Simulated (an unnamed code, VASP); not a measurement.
One calculation of TlH, two programs

File INCAR:

```
SYSTEM = TlH
PREC     = Accurate       ! precision mode
ENCUT    = 520            ! plane-wave cutoff, eV
EDIFF    = 1E-6           ! SCF threshold, eV
ISMEAR   = 0              ! smearing method
SIGMA    = 0.05           ! smearing width, eV
LREAL    = .FALSE.        ! projectors in reciprocal space
LASPH    = .TRUE.         ! aspherical terms in the spheres
NELM     = 100            ! most SCF steps
ALGO     = Fast           ! electronic algorithm
ISIF     = 2              ! what is computed and relaxed
LWAVE    = .FALSE.        ! write WAVECAR
LCHARG   = .FALSE.        ! write CHGCAR
GGA      = PE             ! functional
NBANDS   = 14             ! bands
```

Contents of KPOINTS:

```
regular mesh
0
G
  6 6 6
  0 0 0
```

File POSCAR:

```
TlH
1.0
    0.0000000000      3.0022777538      3.0022777538
    3.0022777538      0.0000000000      3.0022777538
    3.0022777538      3.0022777538      0.0000000000
Tl H
1 1
Direct
    0.0000000000      0.0000000000      0.0000000000
    0.2500000000      0.2500000000      0.2500000000
```

Input for the unnamed code:

```yaml
crystal:
  lattice:
    - [0.0, 3.0022777538, 3.0022777538]
    - [3.0022777538, 0.0, 3.0022777538]
    - [3.0022777538, 3.0022777538, 0.0]
  atoms:
    - { symbol: Tl, position: [0.0, 0.0, 0.0] }
    - { symbol: H, position: [0.25, 0.25, 0.25] }
basis:
  ecutwfc: 420
kpoints:
  mp_grid: { grid: [6, 6, 6] }
hamiltonian:
  xc: pbe
scf:
  occupations: { method: gaussian, width: 0.05 }
output:
  forces: true
  stress: true
  eigenvalues: true
```

The cell comes from a database or a generator and needn't be the stable form of this composition.

Alike in both runs: task single point; functional PBE; k mesh 6 × 6 × 6; occupations gaussian, width 0.05 eV; no spin polarisation.

```csv
,VASP,unnamed code
version,VASP 6.6.1,unnamed code
potentials or method,"VASP PAW PBE potentials, release 64 (Tl_d, H)","scalar-relativistic, plane waves, PAW"
plane-wave cutoff (eV),520,420
valence electrons in the cell,14,14
```

|  | VASP | unnamed code | unnamed code less VASP |
| --- | --- | --- | --- |
| gap on the k mesh at the Fermi level (eV) | none | none | - |
| pressure (GPa) | -2.3 | -2.2 | +0.06 |

A gap of «none» marks a metal or a gap that the smearing closes. With one functional, cell and mesh, what is left measures potentials, basis and numerics.

Spin-orbit coupling is left out, which matters for the levels of Tl.
